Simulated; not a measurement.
Below is a relaxed structure of MgVSe3. The cell was found from a proposed guess, not taken from experiment.

These are results of DFT PBE, scalar-relativistic, plane waves, PAW, not measurements. Cutoff 420 eV, Γ-centred mesh, Gaussian smearing, collinear spin.

```
CELL_PARAMETERS angstrom
1.75998 -6.12410 0.00000
1.75998 6.12410 0.00000
0.00000 0.00000 9.43472
ATOMIC_POSITIONS crystal
Mg 0.25150 0.74850 0.25000
Mg 0.74850 0.25150 0.75000
V 0.00000 0.00000 0.50000
V 0.00000 0.00000 0.00000
Se 0.08372 0.91628 0.75000
Se 0.91628 0.08372 0.25000
Se 0.63629 0.36371 0.06527
Se 0.63629 0.36371 0.43473
Se 0.36371 0.63629 0.56527
Se 0.36371 0.63629 0.93473
```

Energies over the elements count from the elements' standard structures at the same level, with no fitted energy shifts.

(1) What space group does it have?

(2) How far does it lie from the elements in energy?

(3) Is it a metal?

(4) Which magnetic moments does it keep?

Answers

(1) Cmcm (No. 63). Conventional cell: a = 3.520 Å, b = 12.248 Å, c = 9.435 Å. Mg is surrounded by 2 Se at 2.68 Å, 4 Se at 2.85 Å and 2 Se at 3.28 Å; around V lie 6 Se at 2.50–2.57 Å; Se on a site of symmetry m2m has 2 V at 2.57 Å and 2 Mg at 2.68 Å; around Se on a site of symmetry m lie 2 V at 2.50 Å and 2 Mg at 2.85 Å.

(2) −0.71 eV/atom.

(3) Yes, bands cross the Fermi level on the 10×10×4 mesh.

(4) 0.22 μB per atom net, the space between the atoms included; by site: V 1.3 (×2); Se -0.1 (×6) μB.

The last run used collinear spin, a 10×10×4 mesh (in the run's order of axes) for its 10-atom cell and Gaussian smearing of 0.10 eV. No Hubbard U is applied to the 3d shell of V. The reference form of Se is held partly by dispersion forces, which this level lacks. Another magnetic order may lie lower. Symmetry constrained the relaxation, so the result can be a saddle point. Another cell of the same search, in R-3, lies 60 meV/atom lower, so this cell isn't the stable form at this level.

Run times: 3 of the runs behind this (PBE cell relaxation; inputs of 10 atoms) took 2.6 to 23 min of wall time each, on one thread of Intel Xeon Platinum 8488C (Sapphire Rapids). Launch command: `dft run input.yaml --threads 1 --pin off --max-ram 2560MiB --backend cpu --events-out ev --progress --plain --runs-dir out`. The hosts were shared, and the program was a development build.
